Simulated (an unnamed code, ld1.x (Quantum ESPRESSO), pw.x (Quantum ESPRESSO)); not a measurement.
## Equation-of-state test of one PAW potential (manganese (Mn))

Mn, PAW, made with ld1.x (Quantum ESPRESSO) 7.5 (PBE, scalar-relativistic). Core [Ar], reference 3d5 4s2 4p0. Waves: 4s (bound): rcut 3.02, rcutus 3.70 bohr; 4s channel at 0.15 Ry: rcut 3.02, rcutus 3.70 bohr; 4p (bound, empty): rcut 4.52, rcutus 5.48 bohr; 4p channel at 4.3 Ry: rcut 4.52, rcutus 5.48 bohr; 3d (bound): rcut 1.50, rcutus 1.98 bohr; 3d channel at 1.2 Ry: rcut 1.50, rcutus 1.98 bohr. Local part: all-electron potential smoothed inside 5.14 bohr (lloc = -1). Core correction: a·sin(br)/r model core inside 0.70 bohr. Augmentation charge: BESSEL, radius 1.38 bohr.

Crystal test: fcc Mn in pw.x 7.5, no spin, 16³ k-points, Fermi–Dirac smearing 0.01 Ry, cutoffs 50/400 Ry. The lattice is a test structure that the element need not adopt, and mesh and smearing are coarse. Spin polarisation and strong correlation are left out, which matters for this element.

pw.x input:

```
&control
  calculation='scf', prefix='x', pseudo_dir='./', outdir='./tmp', tstress=.true., disk_io='none'
/
&system
  ibrav=0, nat=1, ntyp=1, ecutwfc=50, ecutrho=400, nbnd=11,
  occupations='smearing', smearing='fd', degauss=0.01
/
&electrons
  conv_thr=1e-09, mixing_beta=0.4, electron_maxstep=70
/
ATOMIC_SPECIES
Mn 1.0 Mn.UPF
CELL_PARAMETERS angstrom
  0.00000000 1.75289317 1.75289317
  1.75289317 0.00000000 1.75289317
  1.75289317 1.75289317 0.00000000
ATOMIC_POSITIONS crystal
Mn 0.0000 0.0000 0.0000
K_POINTS automatic
16 16 16 0 0 0
```

```bash
pw.x < Mn.scf.in > Mn.scf.out
```

Q: How does the run end?

A: Failed (cdiaghg: S matrix not positive definite). The atomic test gives a lowest overlap eigenvalue of -0.03 in the p channel. The largest radius (5.48 bohr) exceeds half the bond length (2.34 bohr), so the spheres overlap, which is one possible source of error among others. The ghost test of this file was not conclusive. Its overlap operator is not positive definite. Atomic configuration tests: test run stopped at test 1 of 7 (negative rho). The log shows:

```
Message from routine setup:
     using ibrav=0 with symmetry is DISCOURAGED, use correct ibrav instead
     lattice parameter (alat)  =       4.6846  a.u.
     unit-cell volume          =      72.6931 (a.u.)^3
     number of electrons       =         7.00
     number of Kohn-Sham states=           11
     kinetic-energy cutoff     =      50.0000  Ry
     charge density cutoff     =     400.0000  Ry
     scf convergence threshold =      1.0E-09
     Exchange-correlation= SLA  PW   PBX  PBC
     number of k points=   145  Fermi-Dirac smearing, width (Ry)=  0.0100
     iteration #  1     ecut=    50.00 Ry     beta= 0.40
     Error in routine cdiaghg (34):
     S matrix not positive definite
```
